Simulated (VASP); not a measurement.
# CdF₂: kinetic-energy density

CdF₂, Fm-3m (no. 225), 3 atoms in the cell. PBE; PAW potentials Cd, F (PBE set).

## Input

INCAR:
```
SYSTEM = CdF2
  PREC = Accurate
  ENCUT = 520
  EDIFF = 1E-7
  ISMEAR = 0
  SIGMA = 0.02
  LREAL = .FALSE.
  LASPH = .TRUE.
  ALGO = Normal
  NELM = 100
  ISIF = 2
  LWAVE = .FALSE.
  LCHARG = .TRUE.
  LTAU = .TRUE.
```

KPOINTS:
```
k-points
0
Gamma
  7 7 7
```

POSCAR:
```
CdF2
1.0
    0.0000000000      2.6940000000      2.6940000000
    2.6940000000      0.0000000000      2.6940000000
    2.6940000000      2.6940000000      0.0000000000
Cd F
1 2
Direct
    0.0000000000      0.0000000000      0.0000000000
    0.7500000000      0.7500000000      0.7500000000
    0.2500000000      0.2500000000      0.2500000000
```

Commands:
```
cat potpaw_PBE.64/Cd/POTCAR potpaw_PBE.64/F/POTCAR > POTCAR
mpirun -np 1 vasp_std > vasp.out
```

## Result

- Kinetic energy of the pseudo orbitals (eV): 720.11

VASP 6.6.1 took 12 s on 1 core (Intel Xeon Platinum 8488C (Sapphire Rapids)), a shared host.
